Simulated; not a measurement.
Method: DFT PBE, scalar-relativistic, plane waves, PAW. Settings: cutoff 420 eV, Γ-centred meshes spaced at most about 0.3 Å⁻¹ (2π included), Gaussian smearing. Spin is collinear.

Each guess is relaxed in cell and atoms at zero pressure, on a coarse mesh first where it starts far from rest and then on a converged one. The steps can't lower the symmetry of the start, but it can rise. Energies are static (0 K, no zero-point motion).

Two unrelaxed guesses for MgCoC₄N₄:

Guess 1. (collinear spin from parallel moments)

```xyz
10
Lattice="7.2938 0.0000 0.0000 0.0000 7.2938 0.0000 0.0000 0.0000 4.0305" Properties=species:S:1:pos:R:3 pbc="T T T"
Mg    0.0000    0.0000    0.0000
Co    3.6469    3.6469    0.0000
C     1.4000    5.8938    0.0000
C     5.8938    1.4000    0.0000
C     1.4000    1.4000    0.0000
C     5.8938    5.8938    0.0000
N     2.2274    5.0664    0.0000
N     5.0664    2.2274    0.0000
N     2.2274    2.2274    0.0000
N     5.0664    5.0664    0.0000
```

Guess 2. (collinear spin from parallel moments)

```xyz
10
Lattice="5.9606 0.0000 0.0000 0.0000 5.9606 0.0000 0.0000 0.0000 5.9606" Properties=species:S:1:pos:R:3 pbc="T T T"
Mg    2.9803    2.9803    2.9803
Co    0.0000    0.0000    0.0000
C     1.1068    1.1068    1.1068
C     1.1068    4.8538    4.8538
C     4.8538    1.1068    4.8538
C     4.8538    4.8538    1.1068
N     1.7823    1.7823    1.7823
N     1.7823    4.1783    4.1783
N     4.1783    1.7823    4.1783
N     4.1783    4.1783    1.7823
```

**Question.** Where do they end, and which end is lower?

**Answer.** Guess 2 ends lower, by 208 meV/atom. Guess 1: P4/mmm at 21.4 Å³/atom → P4/mmm at 32.1 Å³/atom; Guess 2: P-43m at 21.2 Å³/atom → P-43m at 21.0 Å³/atom. The shortest distance is 1.17 Å (C–N) in the end of guess 1 and 1.17 Å (C–N) in the end of guess 2. End of guess 1. Conventional cell: a = 7.394 Å, c = 5.868 Å. Around Mg lie 4 C at 2.21 Å; Co has 4 N at 1.85 Å; C has 1 N at 1.17 Å and 1 Mg at 2.21 Å; N has 1 C at 1.17 Å and 1 Co at 1.85 Å. End of guess 2. Conventional cell: a = 5.946 Å. Mg has 4 N at 2.05 Å; Co has 4 C at 1.93 Å; C has 1 N at 1.17 Å and 1 Co at 1.93 Å; N has 1 C at 1.17 Å and 1 Mg at 2.05 Å.

Ends held by symmetry can be saddle points. Even the lowest of the cells shown lies +0.12 eV/atom against the elements. No dispersion correction is applied, so the spacing and binding between layers, chains or molecules are poorly described (P4/mmm), and this can change margins and order among such cells. The magnetic state reached may not be the lowest. Some structure types and database cells were kept out of the candidates from the start, so a known form may be missing.
